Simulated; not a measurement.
# Reading a calculation: FrLuS₂ (space group R-3m, from a cell of CsLuS2)

Computed with an electronic-structure code (plane waves, PAW, 600 eV cutoff): PBEsol, scalar-relativistic, no spin polarisation, 8×8×8 k-mesh, Gaussian smearing of 0.05 eV. The datasets are the program's generated set soft_2.

The start was a prototype's sites filled with these elements, not a measured cell.

The relaxed structure (symmetry read at 0.01 Å). It takes space group R-3m (No. 166, trigonal). Conventional cell: a = 3.969 Å, b = 3.969 Å, c = 24.145 Å, α = 90.00°, β = 90.00°, γ = 120.00°. Fr (site symmetry -3m) is surrounded by 6 S at 3.47 Å and 6 Fr at 3.97 Å. Lu (site symmetry -3m) is surrounded by 6 S at 2.70 Å. S (site symmetry 3m) has 3 Lu at 2.70 Å as nearest neighbours. (Neighbours are counted to 15 % beyond the shortest distance.)

Task: Should it be a metal or an insulator?

Result: Formal charges Fr⁺, Lu³⁺, S²⁻ balance and leave closed shells on every ion, so a band insulator is expected, and the gap is 1.79 eV.

Task: What fixes the bond lengths?

Result: Shannon's ionic radii give a check on the bond lengths: Lu³⁺ with 6 neighbours 0.86 Å + S²⁻ 1.84 Å = 2.70 Å against a computed mean of 2.70 Å. Sums and bonds agree within 3 %, so ion sizes set the bond lengths.

Task: How stiff is it, in energy terms?

Result: B0·V0 = 47.3 GPa × 27.45 Å³ = 8.10 eV/atom sets the scale: near the minimum ΔE ≈ ½ B0 V0 x², with x = V/V0 − 1, and a pressure of 0.5 GPa squeezes the volume by about 1 %. At the ends of the curve: x = −4.0 % predicts 6.4 meV/atom and the run gives 6.9; x = +4.0 % predicts 6.5 meV/atom and the run gives 6.1. The lopsidedness is anharmonic: atoms resist being pushed together more than being pulled apart.

All results together:

- Volume: 27.45 Å³/atom
- Band gap: 1.79 eV
- Smallest direct gap: 2.24 eV
- f electrons (orthogonalised atomic orbitals): Lu 13.99
- Formation energy from the elements (0 K, uncorrected): -1.80 eV/atom
- Bulk modulus (Birch–Murnaghan): 47 GPa
- Pressure derivative B0′: 4.4

Kohn–Sham gaps of semilocal functionals lie under measured ones, often by a third or more. No spin–orbit coupling, a notable omission for heavy elements.

Wall-clock times with 4 atoms in the input, where recorded: PBEsol fixed-volume relaxation (4 runs), 27 to 32 s each; PBEsol single point, 35 s. They ran on 4 threads of Arm Neoverse V1. Launch command: `dft run input.yaml --threads 4 --pin off --max-ram 4096MiB --backend cpu --events-out ev --progress --plain --runs-dir out`. Each time covers all that its run computed. The hosts were shared, and the program was a development build.
